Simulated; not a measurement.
## Competing defect configurations in rocksalt LiF, charge 0

Calculated with an electronic-structure code (density functional theory, PAW, plane waves); no spin–orbit coupling unless a column names it. Supercell F32Li30Na2, charge 0, a = 8.015 Å, b = 8.015 Å, c = 8.015 Å, α = 90.00°, β = 90.00°, γ = 90.00°, the single k point (¼, ¼, ¼) without its symmetry partners. All starts hold the same atoms, so total energies compare directly. Each was relaxed with PBEsol in a fixed cell; other functionals are single points on PBEsol atoms.

Starts (places in fractions of the cell):
- start 1: Na started on a Li site and Na started on a Li site, 4.91 Å apart on the ideal sites at (0.500, 0.500, 0.500; 0.250, 0.250, 0.000)
- start 2: Na started on a Li site and Na started on a Li site, 4.01 Å apart on the ideal sites at (0.500, 0.500, 0.500; 0.000, 0.500, 0.500)
- start 3: Na started on a Li site and Na started on a Li site, 2.83 Å apart on the ideal sites at (0.500, 0.500, 0.500; 0.250, 0.250, 0.500)
- start 4: Na started on a Li site and Na started on a Li site, 6.94 Å apart on the ideal sites at (0.500, 0.500, 0.500; 0.000, 0.000, 0.000)

Question: Which start is likely to end lowest, and by about how much?

Answer: PBEsol: start 1, by 0.01 eV over the next; r²SCAN: start 1, by 0.01 eV over the next.

```csv
start,PBEsol energy above the lowest (eV),r²SCAN energy above the lowest (eV),"moment (μB; PBEsol, r²SCAN)",nearest atoms at the end (Å)
start 1,0.00,0.00,0 (no spin),"F 2.12, F 2.12, F 2.12, F 2.12"
start 2,0.26,0.27,0 (no spin),"F 2.00, F 2.00, F 2.12, F 2.13"
start 3,0.01,0.01,0 (no spin),"F 2.11, F 2.11, F 2.12, F 2.12"
start 4,0.05,0.05,0 (no spin),"F 2.12, F 2.12, F 2.12, F 2.12"
```

The functionals agree on the lowest. The two lowest structures lie within 0.01 eV by r²SCAN, inside the errors of such a cell. In start 2 the two lie half a cell apart, so each meets a partner on both sides. By r²SCAN, against the pair started farthest apart (start 4), the nearest (start 3) lies 0.03 eV lower, and the lowest (start 1) binds by 0.05 eV; the far pair isn't yet free of its partner and images.

Nearest atoms count from the first placed atom, else from the first vacant site. Each end is a point of small forces, not tested as a minimum, and a lower structure may exist that no start reached.

Wall times with 64 atoms in the input: PBEsol relaxation (4 runs), 14 to 19 s each; r2SCAN single point (4 runs), 16 s each. They ran on 7 threads of Arm Neoverse V2. Launch command: `dft run in.yaml --threads 7 --pin off --max-ram 13300MiB --runs-dir r --events-out ev --progress --plain`. This isn't a like-for-like benchmark. The hosts were shared, so the times are rough. The program was a development build.
